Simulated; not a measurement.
# Two states of TlFeO2

```xyz
16
Lattice="5.5281 0.0000 0.0000 -0.1005 -5.8148 0.0000 0.0000 0.0000 15.3120" Properties=species:S:1:pos:R:3 pbc="T T T"
Fe    0.9199   -5.4826    1.5405
Fe    3.7245   -2.6244    5.6910
Fe    0.8563   -2.6406    3.6508
Fe    3.6591   -5.6455    7.9031
O     1.0025   -1.1696    2.5988
O     3.5821   -4.0149    6.8546
O     0.9558   -4.0448    2.5521
O     3.5924   -1.3020    6.7846
O     4.9937   -5.4261    0.5037
O     2.2787   -2.5736    4.5294
O     2.3896   -5.4973    0.5241
O     5.0187   -2.6185    4.6745
Tl    3.5481   -5.5483    3.6155
Tl    0.9886   -2.5443    7.7962
Tl    3.7625   -2.6421    1.5177
Tl    0.8892   -5.4785    5.7201
```

Level: PBE; 420 eV; 3×3×1 (shifted by 0, 0.5, 0 steps) mesh; fermi-dirac occupations (width 0.1 eV); the program, fixed geometry.

State A: Fe1 up, Fe2 up, Fe3 up, Fe4 up (collinear spin). State B: Fe1 up, Fe2 up, Fe3 down, Fe4 down (collinear spin).

Q: Which state is lower, and how do they differ?

A: State B is lower by 70.5 meV an atom at zero smearing; in free energy at this smearing B lies -67.4 meV an atom from A.

```tsv
state	free energy (meV/atom)	largest moment in a small sphere (μB)	net moment (μB/cell)	gap on mesh (eV)	pressure (GPa)	largest force (eV/Å)
A	67.4	2.73	10.92	metal	-0.6	4.35
B	0.0	2.85	1.13	metal	0.3	4.27
```

Origin: a slab in vacuum, so it need not be a known compound. Caveats: the exchange-correlation potential is rough where the density is thin; semilocal functionals often miss the gap of such magnets; the k mesh is coarse if the cell is a metal; atoms or cell far from equilibrium; stress is the mean over slab and vacuum.

Timing: of two timed runs behind this (inputs of 16 atoms), the shorter took 48 s of wall time and the longer 87 s, on 2 threads (processor not recorded). Launch command: `dft run input.yaml --threads 2 --pin off --max-ram 5120MiB --backend cpu --events-out ev --progress --plain --runs-dir out`. The program was a development build.
